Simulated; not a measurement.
**Pressure against volume in MgZn3Se3S**

The cell was found from a proposed guess, not taken from experiment.

These are results of DFT PBE, scalar-relativistic, plane waves, PAW, not measurements. Settings of the last relaxation (8-atom cell): 420 eV, 12×12×2 k points, Gaussian smearing of 0.02 eV, no spin polarisation.

```yaml
crystal:
  lattice:
    - [4.04921, 0.00000, 0.00000]
    - [-2.02460, 3.50672, 0.00000]
    - [0.00000, 0.00000, 13.23592]
  atoms:
    - { symbol: Mg, position: [0.66667, 0.33333, 0.24052] }
    - { symbol: Zn, position: [0.66667, 0.33333, 0.75240] }
    - { symbol: Zn, position: [0.33333, 0.66667, 0.00427] }
    - { symbol: Zn, position: [0.33333, 0.66667, 0.50171] }
    - { symbol: Se, position: [0.33333, 0.66667, 0.68982] }
    - { symbol: Se, position: [0.66667, 0.33333, 0.94068] }
    - { symbol: Se, position: [0.66667, 0.33333, 0.43798] }
    - { symbol: S, position: [0.33333, 0.66667, 0.18262] }
```

The cell was set to several volumes, with shape and atoms relaxed at each where symmetry leaves them free. Pressure is positive in compression, and energies count from the lowest row.

```tsv
row	V (Å³/atom)	P (GPa)	ΔE (meV/atom)	gap on mesh (eV)
1	20.674	9.45	74.1	2.02
2	21.378	6.48	39.3	1.88
3	22.083	?	?	?
4	22.788	1.82	3.9	1.62
5	23.493	0.00	0.0	1.50
6	24.198	-1.55	3.5	1.39
7	24.902	-2.86	13.3	1.28
8	25.842	-4.31	34.5	1.14
```

Task: Find B = −V·ΔP/ΔV from rows 4 and 6 and from rows 1 and 2, and from the two its slope B′ and its value B0 at zero pressure.

Result: Rows 4 and 6 give −(22.788 + 24.198)/2 × (-1.55 − (1.82))/(24.198 − 22.788) = 56.1 GPa at a mean pressure of 0.14 GPa. Rows 1 and 2 give −(20.674 + 21.378)/2 × (6.48 − (9.45))/(21.378 − 20.674) = 88.7 GPa at a mean pressure of 7.96 GPa. So B′ = (88.7 − 56.1)/(7.96 − (0.14)) = 4.17 and B0 = 56.1 − 4.17 × (0.14) = 55.5 GPa. A third-order Birch–Murnaghan fit to all the energies gives B0 = 55.8 GPa and B′ = 4.4.

Task: Estimate the pressure and energy of row 3.

Result: From row 5, V0 = 23.493 × (1 + (0.00)/55.5) = 23.493 Å³/atom. Murnaghan's form P = (B0/B′)·[(V0/V)^B′ − 1] gives (55.5/4.17) × [(23.493/22.083)^4.17 − 1] = 3.92 GPa; the computed pressure is 3.96 GPa, so the estimate is off by -0.04 GPa. The work of compression from row 4, with the mean of the two pressures, gives ΔE = 3.9 + (3.92 + 1.82)/2 × (22.788 − 22.083)/160.2 × 1000 = 16.5 meV/atom (1 eV/Å³ = 160.2 GPa); the computed value is 16.5 meV/atom.

Task: Fit the gap against pressure through the other rows and estimate it at the computed pressure of row 3.

Result: Over the 7 rows the mean pressure is 1.2900 GPa and the mean gap is 1.547 eV. The sums of products of deviations are S_xx = 152.1 and S_xy = 9.52, so the slope is 9.52/152.1 = 0.06259 (r = 0.99, rms misfit 0.03 eV). At 3.96 GPa the line gives 1.547 + (0.06259) × (3.96 − 1.2900) = 1.71 eV. The computed value is 1.75 eV, so the line is off by -0.04 eV, no more than the largest miss among the fitted rows (0.06 eV).

Kohn–Sham gaps at this level usually fall short of measured ones. All volumes keep the k mesh of the relaxed cell. A later test with randomly moved atoms came back to the same energy, though modes that don't fit the test's cell weren't probed.

Wall-clock times with 8 atoms in the input, where recorded: PBE cell relaxation (2 runs), 24 s to 2.6 min each; PBE fixed-volume relaxation (7 runs), 1.8 to 2.8 min each. They ran on one thread of Intel Xeon at 2.7 GHz. Launch command: `dft run input.yaml --threads 1 --pin off --max-ram 2560MiB --backend cpu --events-out ev --progress --plain --runs-dir out`. Each time covers all that its run computed. The hosts were shared, and the program was a development build.
